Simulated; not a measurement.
**Tl: reading a single point**

```
CELL_PARAMETERS angstrom
3.28955 2.97446 0.01582
3.29618 -2.98169 0.04703
1.10354 0.01456 -3.03474
ATOMIC_POSITIONS crystal
Tl 0.24709 0.29028 0.81347
Tl 0.67612 0.69790 0.25598
```

Single point with r2SCAN, no spin polarisation. Cutoff 500 eV, PAW datasets, 4×4×6 (shifted by 0, 0.5, 0.5 steps) k mesh, methfessel-paxton filling (width 0.2226 eV).

Problem. Describe some of the short contacts.

Solution. Tl–Tl at 2.74 Å: least valence density 0.37 e/Å³ and ELF 0.28 there. These are pseudo-fields; inside the PAW spheres they differ from the all-electron ones.

Problem. Metal or insulator?

Solution. It is a metal, with about 1.4 states/eV a cell as the mean within 0.25 eV of the Fermi level, mostly Tl p (85 %) and Tl s (13 %).

Problem. Which atom feels the largest force, and which way?

Solution. The largest is on Tl1 (and as large on other atoms): 1.74 eV/Å, components (-1.48, 0.20, -0.90). It makes 169° with the line to a nearest neighbour, Tl2 at 2.74 Å, pointing away from it.

Problem. Is the cell too large or too small?

Solution. The pressure is 4.2 GPa (compression positive), so with the atoms held at these fractions the cell would first expand; the forces are large, so a full relaxation may end otherwise. The principal stresses 0.3, 2.5, 9.9 GPa differ, so its shape would change too.

Origin: a known structure type with other elements, at an estimated volume, so it need not be a known compound. Caveats: the k mesh is coarse if the cell is a metal; atoms or cell far from equilibrium; wide smearing.

It took 22 s on 1 thread of AMD EPYC 7R13 Processor (Zen 3), with other jobs on the host, peak memory 0.54 GiB, starting from a saved density. The time holds forces, stress, Bader, DOS, ELF.
